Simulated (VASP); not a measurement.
# Settings for O₃: relaxation of the atoms

O₃, molecule in box, 3 atoms in the cell. PBE, relaxation of the atoms; PAW potentials O (PBE set). VASP 6.6.1.

Wanted: energy within 1 meV/atom; two shortest distances of each atom within 0.01 Å.

POSCAR:
```
O
1.0
   11.0000000000      0.0000000000      0.0000000000
    0.0000000000     11.0000000000      0.0000000000
    0.0000000000      0.0000000000     10.0000000000
O
3
Direct
    0.5732460000      0.4390840000      0.5360330000
    0.4648980000      0.4594570000      0.4799470000
    0.4341880000      0.5638780000      0.4703100000
```

The series start from Force threshold EDIFFG (eV/Å): -0.02; Electronic threshold EDIFF (eV): 1e-6; Relaxation method: conjugate gradient, POTIM 0.5; Mixing and least electronic steps: default. Each series keeps the choices made before it, and each single choice may use up half of a tolerance.

## Force threshold EDIFFG (eV/Å)

| Force threshold EDIFFG (eV/Å) | Energy less reference (meV/atom) | Two shortest distances of each atom, largest deviation (Å) | Time (s) |
|---|---|---|---|
| -0.1 | 0.0 | 0.002 | 35 |
| -0.05 | 0.0 | 0.000 | 39 |
| -0.03 | 0.0 | 0.000 | 40 |
| -0.02 | 0.0 | 0.000 | 34 |
| -0.01 (reference) | 0.0 | 0.000 | 39 |
| -0.005 | no result | no result | 191 |
| -0.002 | no result | no result | 185 |

Chosen: -0.1, the loosest value from which every tighter one stays within half of the tolerance (runs without a result left aside).

## Electronic threshold EDIFF (eV)

| Electronic threshold EDIFF (eV) | Energy less reference (meV/atom) | Two shortest distances of each atom, largest deviation (Å) | Time (s) |
|---|---|---|---|
| 0.001 | 0.0 | 0.002 | 14 |
| 0.0001 | 0.0 | 0.000 | 18 |
| 1e-5 | 0.0 | 0.000 | 24 |
| 1e-6 | 0.0 | 0.000 | 35 |
| 1e-7 (reference) | 0.0 | 0.000 | 36 |

Chosen: 0.001, the loosest value from which every tighter one stays within half of the tolerance.

## Relaxation method

| Relaxation method | Energy less reference (meV/atom) | Two shortest distances of each atom, largest deviation (Å) | Time (s) |
|---|---|---|---|
| conjugate gradient, POTIM 0.5 | 0.0 | 0.000 | 14 |
| conjugate gradient, POTIM 0.2 | 0.1 | 0.006 | 9.0 |
| conjugate gradient, POTIM 1.0 | 0.2 | 0.003 | 19 |
| quasi-Newton, POTIM 0.5 | -0.1 | 0.001 | 16 |
| quasi-Newton, POTIM 0.3, 10 steps kept | 0.4 | 0.001 | 9.3 |
| quasi-Newton, POTIM 0.5, at least 5 electronic steps | 0.0 | 0.001 | 16 |
| damped dynamics, POTIM 0.2, SMASS 0.4 | no result | no result | 386 |
| damped dynamics, POTIM 0.4, SMASS 0.8 | no result | no result | 82 |
| velocity quench, POTIM 0.1 | -0.1 | 0.002 | 23 |

Chosen: quasi-Newton, POTIM 0.3, 10 steps kept, the fastest of those that stay within half of the tolerance.

## Mixing and least electronic steps

| Mixing and least electronic steps | Energy less reference (meV/atom) | Two shortest distances of each atom, largest deviation (Å) | SCF iterations | Time (s) |
|---|---|---|---|---|
| default | 0.0 | 0.000 | 41 | 9.3 |
| MAXMIX 40 | -0.4 | 0.001 | 36 | 7.7 |
| NELMIN 4 | 0.0 | 0.000 | 41 | 8.4 |
| NELMIN 4, MAXMIX 40 | -0.4 | 0.001 | 37 | 8.0 |
| ALGO Fast | 0.0 | 0.001 | 40 | 8.4 |

Chosen: MAXMIX 40; it saves 1.6 s of 9.3.

## All choices together

| Input | Energy less reference (meV/atom) | Two shortest distances of each atom, largest deviation (Å) | Time (s) |
|---|---|---|---|
| program defaults (naive) | 0.1 | 0.006 | 18 |
| chosen settings | 0.1 | 0.001 | 7.7 |
| reference settings throughout | 0.0 | 0.000 | 38 |

The tolerance is met.

The naive input against the chosen one: PREC left to the program instead of Normal; EDIFF left to the program instead of 0.001; IBRION 2 instead of 1; NSW 50 instead of 150; EDIFFG left to the program instead of -0.1; POTIM 0.5 instead of 0.3; NFREE left to the program instead of 10; MAXMIX left to the program instead of 40.

Values of the reference run: Two shortest distances of each atom: 1.286, 1.286, 1.286, 1.286, 2.206, 2.206 A.

## The input

INCAR:
```
PREC = Normal
ENCUT = 400
EDIFF = 0.001
ISMEAR = 0
SIGMA = 0.01
ISYM = 0
LREAL = False
LASPH = True
NELM = 100
ALGO = Normal
LWAVE = False
LCHARG = False
IBRION = 1
NSW = 150
ISIF = 2
EDIFFG = -0.1
POTIM = 0.3
KPAR = 1
NFREE = 10
MAXMIX = 40
```

KPOINTS:
```
k-points
0
Gamma
  1 1 1
```

Commands:
```
cat potpaw_PBE.64/O/POTCAR > POTCAR
mpirun -np 4 vasp_gam > vasp.out
```

The naive input happens to agree within the tolerance here, in 18 s.

The chosen input took VASP 6.6.1 7.7 s on 4 cores (Intel Xeon Platinum 8488C (Sapphire Rapids)), a shared host.

## An input that fails: no relaxation method typed, so the run becomes molecular dynamics without a time step

VASP's message: Fatal error! IBRION=0, but no entry for POTIM on file INCAR. MUST be specified!.

Changes against the starting input:
```
- IBRION = 2
- POTIM = 0.5
```
